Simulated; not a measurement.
# Competing defect configurations in corundum Al2O3, charge +1

Calculated with an electronic-structure code (density functional theory, PAW, plane waves); no spin–orbit coupling unless a column names it. Supercell Al48O72Si, charge +1, a = 9.548 Å, b = 9.548 Å, c = 13.014 Å, α = 90.00°, β = 90.00°, γ = 120.00°, the single k point (¼, ¼, ¼) without its symmetry partners. All starts hold the same atoms, so total energies compare directly. Each was relaxed with PBEsol in a fixed cell; other functionals are single points on PBEsol atoms.

Starts (places in fractions of the cell):
- start 1: an added Si started as a split pair with an O atom at (0.680, 0.514, 0.583)
- start 2: Si started midway between two neighbours at (0.493, 0.583, 0.616)
- start 3: an added Si started as a split pair with an Al atom at (0.500, 0.500, 0.352)
- start 4: Si started on an O site and O started in the widest void, 1.93 Å apart on the ideal sites at (0.680, 0.514, 0.583; 0.672, 0.343, 0.667)
- start 5: Si started at a second open point at (0.502, 0.478, 0.507)
- start 6: Si started in the widest void at (0.496, 0.490, 0.500)
- start 7: Si started on an Al site and Al started in the widest void, 2.69 Å apart on the ideal sites at (0.500, 0.500, 0.352; 0.339, 0.176, 0.333)

Task: Which start is likely to end lowest, and by about how much?

Result: PBEsol: start 1, by 1.13 eV over the next; r²SCAN: start 1, by 1.38 eV over the next; HSE06: start 1, by 1.35 eV over the next.

| start | PBEsol energy above the lowest (eV) | r²SCAN energy above the lowest (eV) | HSE06 energy above the lowest (eV) | moment (μB; PBEsol, HSE06) | nearest atoms at the end (Å) |
| --- | --- | --- | --- | --- | --- |
| start 1 | 0.00 | 0.00 | 0.00 | 1.0; 1.0 | O 1.74, O 1.74, O 1.74, Al 2.20 |
| start 2 | 1.38 | 1.38 | 1.35 | 1.0; 1.0 | O 1.68, O 1.79, O 1.81, Al 2.15 |
| start 3 | 1.38 | 1.57 | 1.56 | 1.0; 1.0 | O 1.70, O 1.81, O 1.86, Al 2.18 |
| start 4 | 1.51 | 1.89 | 1.89 | 1.0; 1.0 | O 1.71, O 1.79, O 2.08, Al 2.20 |
| start 5 | 1.13 | 1.47 | 1.44 | 1.0; 1.0 | O 1.78, O 1.81, O 1.87, Al 2.17 |
| start 6 | 1.13 | 1.47 | 1.44 | 1.0; 1.0 | O 1.79, O 1.82, O 1.87, Al 2.17 |
| start 7 | 1.94 | 2.21 | 2.16 | 1.0; 1.0 | O 1.69, O 1.70, O 1.74, Al 2.19 |

The functionals agree on the lowest. By HSE06 the Boltzmann weight of the second against the lowest is about 2e-07 at 1000 K, before site counts and vibrations. In start 4 an atom moved over 1.2 Å, so the end is another structure than the start's name says.

Nearest atoms count from the first placed atom, else from the first vacant site. Each end is a point of small forces, not tested as a minimum, and a lower structure may exist that no start reached.

Wall-clock times with 121 atoms in the input: r2SCAN single point (7 runs), 6.3 to 6.9 s each; PBEsol relaxation (7 runs), 12 to 22 s each; HSE06 single point (7 runs), 41 to 47 s each. They ran on one NVIDIA GB200 GPU, with 8 threads of Arm Neoverse V2. Launch command: `dft run in.yaml --threads 8 --pin off --max-ram 118750MiB --runs-dir r --events-out ev --progress --plain --backend cuda --devices 0, --max-vram 170GiB`. This isn't a like-for-like benchmark. The hosts were shared with other jobs. The program was a development build.
